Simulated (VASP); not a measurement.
# Li2O (Fm-3m) in VASP: single point with r2SCAN

Aim: the single point of Li2O with r2SCAN.

Everything below comes from runs of VASP 6.6.1. Logs are shortened: lines on timing, memory, paths and dates and some standing lists are left out, and cuts for length are marked.

### Step 1. The cell of the first run

The structure is cubic, space group Fm-3m (No. 225). The conventional cell has a = 4.573 Å, b = 4.573 Å, c = 4.573 Å, α = 90.00°, β = 90.00°, γ = 90.00°. Within 2.6 Å of Li (site symmetry -43m) lie 4 O at 1.98 Å and 6 Li at 2.29 Å. O (site symmetry m-3m) has 8 Li at 1.98 Å within 2.6 Å.

### Step 2. Single point, r2SCAN

POSCAR

```
Li2O
1.0
    0.0000000000      2.2864083378      2.2864083378
    2.2864083378      0.0000000000      2.2864083378
    2.2864083378      2.2864083378      0.0000000000
Li O
2 1
Direct
    0.7500000000      0.7500000000      0.7500000000
    0.2500000000      0.2500000000      0.2500000000
    0.0000000000      0.0000000000      0.0000000000
```

INCAR.step1

```
SYSTEM = Li2O
PREC = Accurate ; ENCUT = 520
ISMEAR = 0 ; SIGMA = 0.01
LREAL = .False. ; LASPH = .True.
NELM = 100 ; NBANDS = 13
GGA = PE ; ALGO = Normal
EDIFF = 1E-4 ; LWAVE = .True.
LCHARG = .False.
```

INCAR.step2

```
SYSTEM = Li2O
PREC = Accurate ; ENCUT = 520
EDIFF = 1E-7 ; ISMEAR = 0
SIGMA = 0.01 ; LREAL = .False.
LASPH = .True. ; NELM = 100
ALGO = Normal ; ISIF = 2
LWAVE = .False. ; LCHARG = .False.
METAGGA = R2SCAN ; LMIXTAU = .True.
NBANDS = 13 ; ISTART = 1
```

KPOINTS

```
Automatic mesh
0
Gamma
  10 10 10
  0 0 0
```

Potentials or basis: VASP PAW PBE potentials, release 64 (Li_sv, O).

On the command line:

```console
$ cat potpaw_PBE.64/Li_sv/POTCAR potpaw_PBE.64/O/POTCAR > POTCAR
$ cp INCAR.step1 INCAR
$ mpirun -np 1 vasp_std > vasp.out
$ cp INCAR.step2 INCAR
$ mpirun -np 1 vasp_std > vasp.out
```

OUTCAR:

```text
SYSTEM = Li2O
   PREC = Accurate
   ENCUT = 520
   EDIFF = 1E-7
   ISMEAR = 0
   LREAL = .False.
   LASPH = .True.
   NELM = 100
   ISIF = 2
   METAGGA = R2SCAN
   ISTART = 1

 ion  position               nearest neighbor table
   1  0.750  0.750  0.750-   3 1.98   3 1.98   3 1.98   3 1.98   2 2.29   2 2.29   2 2.29   2 2.29
                             2 2.29   2 2.29
   2  0.250  0.250  0.250-   3 1.98   3 1.98   3 1.98   3 1.98   1 2.29   1 2.29   1 2.29   1 2.29
                             1 2.29   1 2.29
   3  0.000  0.000  0.000-   1 1.98   1 1.98   1 1.98   1 1.98   2 1.98   2 1.98   2 1.98   2 1.98

  LATTYP: Found a face centered cubic cell.
 ALAT       =     4.5728166756

  Lattice vectors:

 A1 = (   0.0000000000,   2.2864083378,   2.2864083378)
 A2 = (   2.2864083378,   0.0000000000,   2.2864083378)
 A3 = (   2.2864083378,   2.2864083378,   0.0000000000)

Analysis of symmetry for initial positions (statically):
=====================================================================
 Subroutine PRICEL returns:
 Original cell was already a primitive cell.

 Routine SETGRP: Setting up the symmetry group for a
 face centered cubic supercell.

 Subroutine GETGRP returns: Found 48 space group operations
 (whereof 48 operations were pure point group operations)
 out of a pool of 48 trial point group operations.

The static configuration has the point symmetry O_h .

Analysis of symmetry for dynamics (positions and initial velocities):
=====================================================================
 Subroutine PRICEL returns:
 Original cell was already a primitive cell.

 Routine SETGRP: Setting up the symmetry group for a
 face centered cubic supercell.

 Subroutine GETGRP returns: Found 48 space group operations
 (whereof 48 operations were pure point group operations)
 out of a pool of 48 trial point group operations.

The dynamic configuration has the point symmetry O_h .

 Subroutine INISYM returns: Found 48 space group operations
 (whereof 48 operations are pure point group operations),
 and found     1 'primitive' translations

----------------------------------------------------------------------------------------

                                     Primitive cell

  volume of cell :      23.9051

  direct lattice vectors                    reciprocal lattice vectors
     0.000000000  2.286408338  2.286408338    -0.218683597  0.218683597  0.218683597
     2.286408338  0.000000000  2.286408338     0.218683597 -0.218683597  0.218683597
     2.286408338  2.286408338  0.000000000     0.218683597  0.218683597 -0.218683597

  length of vectors
[... 92 lines left out ...]
   POTIM  = 0.5000    time-step for ionic-motion
   TEBEG  =    0.0;   TEEND  =   0.0 temperature during run
   PSTRESS=    0.0 pullay stress
   NELECT =      12.0000    total number of electrons
   NUPDOWN=      -1.0000    fix difference up-down
   EMIN   =  10.00;   EMAX   =-10.00  energy-range for DOS
   EFERMI =   0.00;   METHOD = LEGACY
   ISMEAR =     0;   SIGMA  =   0.01  broadening in eV -4-tet -1-fermi 0-gaus
   EFERMI_NEDOS =   21; number of points for ismear=-14 and -15
   IALGO  =     38    algorithm
   IMIX   =      4    mixing-type and parameters
     AMIX     =   0.40;   BMIX     =  1.00
     AMIX_MAG =   1.60;   BMIX_MAG =  1.00
  volume/ion in A,a.u.               =       7.97        53.77
  Fermi-wavevector in a.u.,A,eV,Ry     =   1.301082  2.458689 23.032150  1.692815
  Thomas-Fermi vector in A             =   2.432239
   LORBIT       =      0    0 simple, 1 ext, 2 COOP (PROOUT), +10 PAW based schemes
   METAGGA = R2SCAN    functional components
   LHFCALC =     F    Hartree Fock is set to
   AEXX    =    0.0000 exact exchange contribution
   IVDW    =     0    specifies the selected vdW correction
   LEPSILON=     F    determine dielectric tensor
   LRPA    =     F    only Hartree local field effects (RPA)
 non-spin polarized calculation
 Gauss-broadening in eV      SIGMA  =   0.01
  energy-cutoff  :      520.00
  volume of cell :       23.91
 maximum number of plane-waves:       656
   NGX = 13   NGY = 13   NGZ = 13

 number of electron      11.9999988 magnetization

 Free energy of the ion-electron system (eV)
  ---------------------------------------------------
  ext. energy  EPLUGINS =         0.00000000
  ---------------------------------------------------
  free energy    TOTEN  =       -16.82935512 eV

  energy without entropy =      -16.82935512  energy(sigma->0) =      -16.82935512

 E-fermi :   1.3307     XC(G=0): -10.4132

 val. band max:        1.1033902581   @ k =   0.0000   0.0000   0.0000
 cond. band min:       6.8285561483   @ k =   0.5000   0.5000   0.0000
 fundamental gap:      5.7251658903
 Fermi energy:         1.3306768819

 k-point     1 :       0.0000    0.0000    0.0000
  band No.  band energies     occupation
      1     -43.1553      2.00000
      2     -42.8038      2.00000
      3     -15.3157      2.00000
      4       1.1034      2.00000
      5       1.1034      2.00000
      6       1.1034      2.00000
      7       7.4509      0.00000
      8      14.3906      0.00000
      9      14.3906      0.00000
     10      14.3910      0.00000
     11      21.6429      0.00000
     12      21.6429      0.00000
     13      21.6433      0.00000
[... 354 lines left out ...]
  band No.  band energies     occupation
      1     -43.0386      2.00000
      2     -42.8870      2.00000
      3     -15.1191      2.00000
      4      -0.5438      2.00000
      5      -0.0190      2.00000
      6       0.0523      2.00000
      7       7.8136      0.00000
      8      15.1709      0.00000
      9      15.5746      0.00000
     10      16.7786      0.00000
     11      17.6686      0.00000
     12      24.0142      0.00000
     13      25.2284      0.00000

 [... further k-points ...]
[... 5 lines left out ...]
  --------------------------------------------------------------------------------------
  -------------------------------------------------------------------------------------
  Total        0.0323438      0.0323438      0.0323438      0.0000000      0.0000000      0.0000000
  in kB        2.1677525      2.1677525      2.1677525      0.0000000      0.0000000      0.0000000
  external PRESSURE =       2.1677525 kB  Pullay stress =       0.0000000 kB

 VOLUME and BASIS-vectors are now :
 -----------------------------------------------------------------------------
  energy-cutoff  :      520.00
  volume of cell :       23.91
      direct lattice vectors                 reciprocal lattice vectors
     0.000000000  2.286408338  2.286408338    -0.218683597  0.218683597  0.218683597
     2.286408338  0.000000000  2.286408338     0.218683597 -0.218683597  0.218683597
     2.286408338  2.286408338  0.000000000     0.218683597  0.218683597 -0.218683597

 POSITION                                       TOTAL-FORCE (eV/Angst)
 -----------------------------------------------------------------------------------
      3.42961      3.42961      3.42961        -0.000000     -0.000000     -0.000000
      1.14320      1.14320      1.14320         0.000000      0.000000      0.000000
      0.00000      0.00000      0.00000         0.000000     -0.000000      0.000000
 -----------------------------------------------------------------------------------
    total drift:                               -0.000000      0.000000      0.000000

  FREE ENERGIE OF THE ION-ELECTRON SYSTEM (eV)
  ---------------------------------------------------
  free  energy   TOTEN  =       -16.8293551224 eV

  energy  without entropy=      -16.8293551224  energy(sigma->0) =      -16.82935512
```

OUTCAR.step1:

```text
SYSTEM = Li2O
   PREC = Accurate
   ENCUT = 520
   ISMEAR = 0
   LREAL = .False.
   LASPH = .True.
   NELM = 100
[... 609 lines left out ...]
      3.42961      3.42961      3.42961        -0.000000     -0.000000     -0.000000
      1.14320      1.14320      1.14320         0.000000      0.000000      0.000000
      0.00000      0.00000      0.00000        -0.000000      0.000000      0.000000
 -----------------------------------------------------------------------------------
    total drift:                               -0.000000      0.000000      0.000000

  FREE ENERGIE OF THE ION-ELECTRON SYSTEM (eV)
  ---------------------------------------------------
  free  energy   TOTEN  =       -14.3376475061 eV

  energy  without entropy=      -14.3376475061  energy(sigma->0) =      -14.33764751
```

OSZICAR.step1:

```text
N       E                     dE             d eps       ncg     rms          rms(c)
DAV:   1     0.459680527612E+02    0.45968E+02   -0.59360E+03  1222   0.100E+03
DAV:   2    -0.106169035717E+02   -0.56585E+02   -0.53424E+02  1512   0.221E+02
DAV:   3    -0.160509896608E+02   -0.54341E+01   -0.53879E+01  2168   0.510E+01
DAV:   4    -0.161218379149E+02   -0.70848E-01   -0.70840E-01  1417   0.693E+00
DAV:   5    -0.161222732196E+02   -0.43530E-03   -0.43529E-03  1758   0.456E-01    0.751E+00
DAV:   6    -0.143664375675E+02    0.17558E+01   -0.82710E+00  1272   0.153E+01    0.278E+00
DAV:   7    -0.143385319254E+02    0.27906E-01   -0.17465E-01  1545   0.290E+00    0.150E+00
DAV:   8    -0.143392489066E+02   -0.71698E-03   -0.64701E-02  1487   0.245E+00    0.434E-01
DAV:   9    -0.143372996199E+02    0.19493E-02   -0.59614E-03  1493   0.615E-01    0.129E-01
DAV:  10    -0.143376646647E+02   -0.36504E-03   -0.81001E-04  1437   0.210E-01    0.476E-02
DAV:  11    -0.143376475061E+02    0.17159E-04   -0.34740E-05  1001   0.632E-02
   1 F= -.14337648E+02 E0= -.14337648E+02  d E =0.000000E+00
```

It took 28 s on 1 thread of Intel Xeon Platinum 8488C (Sapphire Rapids), shared host; peak memory 0.14 GiB.

What came out:

```yaml
Free_energy: -16.8294 eV
Band_gap_on_the_k_mesh: 5.73 eV (least direct gap 6.35 eV)
```

Levels at points of the mesh, in eV from the valence-band top:
```
           k point  band 2  band 3  band 4  band 5  band 6  band 7  band 8  band 9  band 10  band 11
(0.00, 0.00, 0.00)  -43.91  -16.42    0.00    0.00    0.00    6.35   13.29   13.29    13.29    20.54
(0.50, 0.00, 0.00)  -44.07  -16.22   -2.79   -0.46   -0.46   10.29   11.19   13.23    13.23    19.71
(0.50, 0.50, 0.00)  -44.00  -16.18   -1.58   -1.43   -1.43    5.73   15.05   15.05    16.47    17.47
```

Caveat: the cutoff is under 1.25 times the usual one of these potentials, so pressure, stress and relaxed cells hold a basis-set (Pulay) error; the PAW data sets were made with another functional, which shifts forces and pressure a little. A k mesh can miss the band edges.
